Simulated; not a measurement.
Theory: DFT PBE, scalar-relativistic, plane waves, PAW, and for the lanthanide a 4f-in-core norm-conserving potential. Settings: cutoff 690 eV, Γ-centred meshes spaced at most about 0.3 Å⁻¹, and about 0.25 Å⁻¹ or finer for metals (2π included), Gaussian smearing. No spin polarisation.

Each guess is relaxed in cell and atoms at zero pressure, on a coarse mesh first where it starts far from rest and then on a converged one. The steps can't lower the symmetry of the start, but it can rise. Energies are static (0 K, no zero-point motion).

Two unrelaxed guesses for HoAs:

A.

```xyz
2
Lattice="3.5275 0.0000 0.0000 0.0000 3.5275 0.0000 0.0000 0.0000 3.5275" Properties=species:S:1:pos:R:3 pbc="T T T"
Ho    0.0000    0.0000    0.0000
As    1.7638    1.7638    1.7638
```

B.

```xyz
4
Lattice="0.0000 3.7238 3.7238 3.7238 0.0000 3.7238 3.7238 3.7238 0.0000" Properties=species:S:1:pos:R:3 pbc="T T T"
Ho    0.0000    0.0000    0.0000
Ho    1.8619    1.8619    1.8619
As    3.7238    3.7238    3.7238
As    5.5856    5.5856    5.5856
```

**Question.** Where do they end, and which end is lower?

**Answer.** A ends lower, by 0.74 eV/atom. A: Pm-3m at 21.9 Å³/atom → Pm-3m (caesium chloride type) at 22.4 Å³/atom; B: Fd-3m at 25.8 Å³/atom → Fd-3m (NaTl (B32) type) at 22.0 Å³/atom. Counting As atoms around Ho (those within 1.25 times the shortest such distance or 1.15 times the sum of covalent radii, 1.27 where that leaves under three; a plus sign parts nearer from farther groups), the end of A has Ho 8 and the end of B has Ho 4+6. End of A. Conventional cell: a = 3.550 Å. Ho is surrounded by 8 As at 3.07 Å and 6 Ho at 3.55 Å; As is surrounded by 8 Ho at 3.07 Å and 6 As at 3.55 Å. End of B. Conventional cell: a = 7.063 Å. Around Ho lie 4 As at 3.06 Å, 4 Ho at 3.06 Å and 6 As at 3.53 Å; As has 4 As at 3.06 Å, 4 Ho at 3.06 Å and 6 Ho at 3.53 Å.

Ends held by symmetry can be saddle points. Neither end is the lowest form computed: that has the rock salt type, space group Fm-3m (No. 225) and lies 0.49 eV/atom below the better end. Some structure types and database cells were kept out of the candidates from the start, so a known form may be missing.

The lanthanide is trivalent by construction, without f bands, f moments or other valences.
